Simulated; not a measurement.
These are results of DFT PBE, scalar-relativistic, plane waves, PAW, not measurements. Settings: cutoff 420 eV, Γ-centred meshes spaced at most about 0.3 Å⁻¹, and about 0.25 Å⁻¹ or finer for metals (2π included), Gaussian smearing. Collinear spin in cells that started with moments and kept them past the coarse steps, no spin elsewhere.

Each of these unrelaxed guesses is relaxed in cell and atoms within its symmetry. A guess keeps its type if space group and coordination stay and the shape of the cell changes little (axis ratios within about 15 %, angles within 6°); the volume may change.

1. Cd3HgO4

Space group I4/mmm (No. 139). a = 5.134 Å, b = 5.134 Å, c = 10.267 Å, α = 90.00°, β = 90.00°, γ = 90.00°
```
atom  site  symmetry       x       y       z
  Cd    4d      -4m2  0.5000  0.0000  0.2500
  Cd    2b     4/mmm  0.5000  0.5000  0.0000
  Hg    2a     4/mmm  0.0000  0.0000  0.0000
   O    4c      mmm. 0.5000  0.0000  0.0000
   O    4e       4mm  0.5000  0.5000  0.2500
```

2. Hf2Al3N5

Space group Immm (No. 71). a = 3.389 Å, b = 4.792 Å, c = 16.943 Å, α = 90.00°, β = 90.00°, γ = 90.00°
```json
{"atom": "Hf", "site": "4i", "symmetry": "mm2", "x": "0.5000", "y": "0.5000", "z": "0.8000"}
{"atom": "Al", "site": "4i", "symmetry": "mm2", "x": "0.0000", "y": "0.0000", "z": "0.9000"}
{"atom": "Al", "site": "2c", "symmetry": "mmm", "x": "0.5000", "y": "0.5000", "z": "0.0000"}
{"atom": "N", "site": "4j", "symmetry": "mm2", "x": "0.5000", "y": "0.0000", "z": "0.8000"}
{"atom": "N", "site": "4j", "symmetry": "mm2", "x": "0.0000", "y": "0.5000", "z": "0.9000"}
{"atom": "N", "site": "2b", "symmetry": "mmm", "x": "0.5000", "y": "0.0000", "z": "0.0000"}
```

3. TaH2Br3

Space group P3m1 (No. 156). a = 3.229 Å, b = 3.229 Å, c = 13.476 Å, α = 90.00°, β = 90.00°, γ = 120.00°
| atom | site | symmetry | x | y | z |
| --- | --- | --- | --- | --- | --- |
| Ta | 1b | 3m. | 0.3333 | 0.6667 | 0.1190 |
| H | 1b | 3m. | 0.3333 | 0.6667 | 0.7488 |
| H | 1c | 3m. | 0.6667 | 0.3333 | 0.2621 |
| Br | 1c | 3m. | 0.6667 | 0.3333 | 0.8613 |
| Br | 1c | 3m. | 0.6667 | 0.3333 | 0.6363 |
| Br | 1b | 3m. | 0.3333 | 0.6667 | 0.3725 |

4. Cd3HgO4

Space group P4/mmm (No. 123). a = 3.630 Å, b = 3.630 Å, c = 10.267 Å, α = 90.00°, β = 90.00°, γ = 90.00°
| atom | site | symmetry | x | y | z |
| --- | --- | --- | --- | --- | --- |
| Cd | 2h | 4mm | 0.5000 | 0.5000 | 0.2500 |
| Cd | 1b | 4/mmm | 0.0000 | 0.0000 | 0.5000 |
| Hg | 1a | 4/mmm | 0.0000 | 0.0000 | 0.0000 |
| O | 2g | 4mm | 0.0000 | 0.0000 | 0.2500 |
| O | 1d | 4/mmm | 0.5000 | 0.5000 | 0.5000 |
| O | 1c | 4/mmm | 0.5000 | 0.5000 | 0.0000 |

5. TaH2Br3 (collinear spin from parallel moments)

Space group Cmmm (No. 65). a = 5.704 Å, b = 9.598 Å, c = 4.500 Å, α = 90.00°, β = 90.00°, γ = 90.00°
```
atom  site  symmetry       x       y       z
  Ta    2b       mmm  0.5000  0.0000  0.0000
   H    4f     ..2/m  0.2500  0.2500  0.5000
  Br    4i       m2m  0.5000  0.3376  0.0000
  Br    2d       mmm  0.0000  0.0000  0.5000
```

Question: Which guesses survive the relaxation?

Answer: Guesses 1, 2 and 4 keep their type.

```tsv
guess	kept	start group	end group	V start (Å³/atom)	V end	b/a and c/a, end over start	nearest neighbours start	nearest neighbours end
1	yes	I4/mmm	I4/mmm	16.9	13.9	1.00, 1.02	Cd 6, Hg 6, O 6	Cd 6, Hg 6, O 6
2	yes	Immm	Immm	13.8	9.9	1.04, 1.03	Al 6, Hf 6, N 6	Al 6, Hf 6, N 6
3	no	P3m1	P3m1	20.3	21.5	1.00, 0.94	Br 3, H 6, Ta 3	Br 3/4, H 3, Ta 3
4	yes	P4/mmm	P4/mmm	16.9	13.9	1.00, 1.01	Cd 6, Hg 6, O 6	Cd 6, Hg 6, O 6
5	no	Cmmm	Cmmm	20.5	24.9	0.96, 1.90	Br 7/8, H 8, Ta 18	Br 4/6, H 4, Ta 6
```

Neighbours count within 15 % of an atom's shortest distance; end groups are read at 0.02 Å (0.05 Å in metals).

No dispersion correction is applied, so the spacing and binding between layers, chains or molecules are poorly described (TaH2Br3 P3m1, TaH2Br3 Cmmm). Spin–orbit coupling, which can matter for Hf, Hg and Ta, is left out. A magnetic state wasn't ruled out in cells without spin, among them TaH2Br3 P3m1. Another magnetic order may lie lower. Cells relaxed within their symmetry can be saddle points.

In counts of neighbours, a slash parts the counts of unlike sites.

Run times: 5 of the runs behind this (PBE cell relaxation; inputs of 6 to 10 atoms) took 58 s to 7.1 min of wall time each (median 2.6 min), on 1 to 4 threads of various AMD EPYC, Arm Neoverse and Intel Xeon processors. Launch command of the longest: `dft run input.yaml --threads 1 --pin off --max-ram 2560MiB --backend cpu --events-out ev --progress --plain --runs-dir out`. The hosts were shared with other jobs. The program was a development build.
